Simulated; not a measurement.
# Structure relaxation of Ti3C

The calculation used DFT PBE, scalar-relativistic, plane waves, PAW.

Ti3C was placed on the sites of a reported K3N cell (P6_3/mcm, No. 193), with C in place of N, Ti in place of K, at a guessed volume.

The final relaxation ran on this input, with the default PAW datasets:

```yaml
crystal:
  lattice:
    - [5.1612750139, 0.0, 0.0]
    - [-2.5806375069, 4.469795278, 0.0]
    - [0.0, 0.0, 5.0901064712]
  atoms:
    - { symbol: Ti, position: [0.3233306701, 0.0, 0.25] }
    - { symbol: Ti, position: [0.3233306701, 0.3233306701, 0.75] }
    - { symbol: Ti, position: [0.0, 0.3233306701, 0.25] }
    - { symbol: Ti, position: [0.6766693299, 0.0, 0.75] }
    - { symbol: Ti, position: [0.6766693299, 0.6766693299, 0.25] }
    - { symbol: Ti, position: [0.0, 0.6766693299, 0.75] }
    - { symbol: C, position: [0.0, 0.0, 0.0] }
    - { symbol: C, position: [0.0, 0.0, 0.5] }
basis:
  ecutwfc: 420
kpoints:
  mp_grid: { grid: [12, 12, 8] }
hamiltonian:
  xc: pbe
scf:
  occupations: { method: gaussian, width: 0.1 }
output:
  forces: true
  stress: true
  eigenvalues: true
relax:
  adjacent_minimum: "off"
  f_tol: 0.01
  max_steps: 80
  cell: { stress_tol: 0.05 }
```

Launched as:

```bash
dft run input.yaml --threads 1 --pin off --max-ram 2560MiB --backend cpu --events-out ev --progress --plain --runs-dir out
```

It took 2.9 min on 1 thread of Intel(R) Xeon(R) Platinum 8259CL CPU @ 2.50GHz (Skylake/Cascade Lake) (shared host), peak memory 0.71 GiB.

End of the output:

```
SCF converged after 7 iterations
Free energy (F): -15502.706041 eV
Harris-Foulkes:  -15502.706041 eV  (|F-HF|=1.82e-12)
Internal energy: -15502.664946 eV  (E = F + TS)
E sigma→0 (E₀):  -15502.685494 eV
Entropy (-TS):   -0.041095 eV (-5.137 meV/atom)
Fermi energy:    12.669180 eV
--- Per-component energies (eV) ---
  E_band       = -947.700148
  E_kinetic    = 1810.825957
  E_local      = -5313.930169  (includes V_loc(G=0)·N_el)
  E_nonlocal   = 95.305308
  E_hartree    = 2173.089292
  E_xc         = -683.275285
  E_vxc        = -853.999177  (∫ρ·V_xc dr)
  E_paw        = -6479.886690  (= ΣΔE_a)
  E_vpaw       = -1032.081460  (= ΣTr[D̂ρ^β])
  E_aug_tail   = 0.000805  (compensation charges beyond the density's cutoff)
  E_ewald      = -7104.794165
  E_smearing   = -0.041095  (= −TS)
  E_closure    =  0.000000  (closes the sum)
  Σ components = -15502.706041   (vs F -15502.706041, Δ=0.00e0)
--- Forces (eV/Å), atoms counted from 1 ---
  atom   1  Ti     0.00003506     0.00000000     0.00000000
  atom   2  Ti     0.00001753     0.00003036     0.00000000
  atom   3  Ti    -0.00001753     0.00003036     0.00000000
  atom   4  Ti    -0.00003506     0.00000000     0.00000000
  atom   5  Ti    -0.00001753    -0.00003036     0.00000000
  atom   6  Ti     0.00001753    -0.00003036     0.00000000
  atom   7  C      0.00000000     0.00000000     0.00000000
  atom   8  C      0.00000000     0.00000000     0.00000000
  max |Σ_I F_I| component: 8.67e-18 eV/Å
--- Stress (GPa, compression-positive) ---
        0.030655       0.000000       0.000000
        0.000000       0.030655       0.000000
        0.000000       0.000000       0.013134
  P = ⅓ Tr σ = 0.0248 GPa (0.248 kbar)
--- Relaxed structure (3 steps of the walk, 3 accepted, 1 SCFs on fresh bases) ---
  F+E_penalty+E_count = -15502.70604116 eV   max|allowed force component| = 3.506e-5 eV/Å   (the final SCF, on the basis selected at the relaxed cell)
  cell:  # Å, volume = 117.4230 Å³
    - [5.159065, 0.000000, 0.0]
    - [-2.579532, 4.467881, 0.0]
    - [0.0, 0.0, 5.094253]
  atoms:
    - { symbol: Ti, position: [0.323136, 0.000000, 0.25] }
    - { symbol: Ti, position: [0.323136, 0.323136, 0.75] }
    - { symbol: Ti, position: [0.000000, 0.323136, 0.25] }
    - { symbol: Ti, position: [0.676864, 0.000000, 0.75] }
    - { symbol: Ti, position: [0.676864, 0.676864, 0.25] }
    - { symbol: Ti, position: [0.0, 0.676864, 0.75] }
    - { symbol: C, position: [0.000000, 0.000000, 0.000000] }
    - { symbol: C, position: [0.000000, 0.000000, 0.5] }
```

Absolute energies hang on the potentials; compare differences alone.

The result has space group P6_3/mcm (No. 193). Ti has 2 C at 2.10 Å; around C lie 6 Ti at 2.10 Å and 2 C at 2.55 Å.

Against the elements it lies at -0.35 eV/atom. Energies over the elements count from the elements' standard structures at the same level, with no empirical corrections.

The k mesh leaves about 4 meV/atom of noise in metals.

Symmetry constrained the relaxation, so the result can be a saddle point.